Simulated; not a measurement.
Trial structure of SrPr3Hg, not yet relaxed:

```
Sr Pr Hg
1.0
     5.17375    0.00000    0.00000
     0.00000    5.17375    0.00000
     0.00000    0.00000    5.17375
Sr Pr Hg
1 3 1
Direct
  0.50000 0.50000 0.50000
  0.50000 0.50000 0.00000
  0.50000 0.00000 0.50000
  0.00000 0.50000 0.50000
  0.00000 0.00000 0.00000
```

Theory: DFT PBE, scalar-relativistic, plane waves, PAW, and for the lanthanide a 4f-in-core norm-conserving potential. Settings: cutoff 660 eV, Γ-centred mesh 4×4×4 on the computed 5-atom cell, Gaussian smearing of 0.10 eV; no spin polarisation.

The zero of energy is the elements' standard structures at the same level; no fitted shifts are applied. The references include crystalline Hg.

Q: How far from equilibrium is it?

A: The pressure is 15.7 GPa (it wants to expand), the largest force is 0.00 eV/Å (symmetry fixes the atoms), and the energy is +1.40 eV/atom against the elements. The shortest distance is 2.59 Å.

Q: Is it a good guess?

A: A rough one: relaxing gains about 0.44 eV/atom (the start's value is from the coarse mesh, so the gain is rough) in 10 ionic steps and ends at +0.96 eV/atom on the finer mesh. The symmetry stays Pm-3m (No. 221). The end has the antiperovskite type. The volume per atom grows by 49.8 %, from 27.7 to 41.5 Å³. The shortest distance goes from 2.59 Å (Sr–Pr) to 2.96 Å (Sr–Pr). Conventional cell: a = 5.920 Å. Sr has 6 Pr at 2.96 Å; Pr is surrounded by 2 Sr at 2.96 Å, 4 Hg at 4.19 Å and 8 Pr at 4.19 Å; around Hg lie 12 Pr at 4.19 Å.

The last run used a 6×6×6 mesh for its 5-atom cell and Gaussian smearing of 0.10 eV. Spin–orbit coupling, which can matter for Hg, is left out. The relaxation can't lower the symmetry of the start, and the grade says only how near the guess is to its own end. A structure relaxed within its symmetry needn't be a true minimum. Another cell of SrPr3Hg relaxed alike, in Pm-3m, lies 0.84 eV/atom lower, so this cell isn't the stable form at this level.

The lanthanide is trivalent by construction, without f bands, f moments or other valences. The reference runs of the other elements, and any phases without the lanthanide, used 420 eV, which shifts energies against them by under 10 meV/atom. The lanthanide's reference is the lowest of its hcp, dhcp and fcc cells.

Wall times with 5 atoms in the input, where recorded: PBE single point, 18 s; PBE cell relaxation (3 runs), 98 s to 2.9 min each. They ran on one thread of Intel Xeon at 2.5 GHz (Skylake/Cascade Lake). Launch command: `dft run input.yaml --threads 1 --pin off --max-ram 2560MiB --backend cpu --events-out ev --progress --plain --runs-dir out`. This isn't a like-for-like benchmark. The hosts were shared, and the program was a development build.
